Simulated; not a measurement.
**NaIn (NaTl type): how the settings move a relaxation**

How sensitive is a relaxation of NaIn (NaTl type) to its settings? A reference run comes first, then one run with altered input.

Computed with an electronic-structure code (reference: DFT, PBEsol, PAW with the program's default frozen-core files, scalar-relativistic, unless a step's input says otherwise).

## 1. The starting structure

The structure is cubic, space group Fd-3m (No. 227). The conventional cell has a = 7.828 Å, b = 7.828 Å, c = 7.828 Å, α = 90.00°, β = 90.00°, γ = 90.00°. Around Na (site symmetry -43m) lie 4 In at 3.39 Å and 4 Na at 3.39 Å. In (site symmetry -43m) is surrounded by 4 Na at 3.39 Å and 4 In at 3.39 Å.

As a file:

```
CELL_PARAMETERS angstrom
0.00000 3.91420 3.91420
3.91420 0.00000 3.91420
3.91420 3.91420 0.00000
ATOMIC_POSITIONS crystal
Na 0.12500 0.12500 0.12500
Na 0.87500 0.87500 0.87500
In 0.37500 0.37500 0.37500
In 0.62500 0.62500 0.62500
```

## 2. Baseline

Contents of input.yaml:

```yaml
crystal:
  lattice:
    - [0.0, 3.9141974316, 3.9141974316]
    - [3.9141974316, 0.0, 3.9141974316]
    - [3.9141974316, 3.9141974316, 0.0]
  atoms:
    - { symbol: Na, position: [0.125, 0.125, 0.125] }
    - { symbol: Na, position: [-0.125, -0.125, -0.125] }
    - { symbol: In, position: [0.375, 0.375, 0.375] }
    - { symbol: In, position: [-0.375, -0.375, -0.375] }
kpoints:
  mp_grid: { grid: [8, 8, 8] }
scf:
  occupations: { method: fermi_dirac, width: 0.05 }
hamiltonian:
  xc: pbesol
  pseudopotentials: { kind: paw }
output:
  forces: true
  stress: true
relax:
  f_tol: 0.005
  max_steps: 50
  cell: {}
```

Launch:

```
$ dft run input.yaml --threads 1 --pin off --max-ram 3072MiB --backend cpu --events-out ev --progress --plain --runs-dir out
```

## 3. Changed: ecutrho_ratio 6

input.yaml, as its differences from that of step 2:

```diff
@@ -20,2 +20,6 @@
   stress: true
+  write_density: true
+  write_potential: true
+  elf: true
+  volumetric_format: npy
 relax:
@@ -24 +28,3 @@
   cell: {}
+basis:
+  ecutrho_ratio: 6
```

**Question.** What will these runs give? Wanted: for each run, ending; energy change; pressure; gap; force.

The runs gave:

| run | ending | energy change | pressure (GPa) | gap (eV) | force (eV/Å) | cycles | time |
| --- | --- | --- | --- | --- | --- | --- | --- |
| reference | converged | 0 | 0.0 | 0.00 | 0.00 | 41 | 53 s |
| 1: ecutrho_ratio 6 | converged | 0.0 meV/atom | 0.0 | 0.00 | 0.00 | 41 | 70 s |

Times don't compare one to one where runs were asked for different outputs or read a saved state (see the inputs); cycles may leave out searches for a lower state.

**Reading.** Changing the numerical grids hardly moves the energy: 0.0 meV/atom.

Run times: of two timed runs behind this (inputs of 4 atoms), the shorter needed 53 s of wall time and the longer 70 s, on one thread of Arm Neoverse N1. The hosts were shared, and the program was a development build.
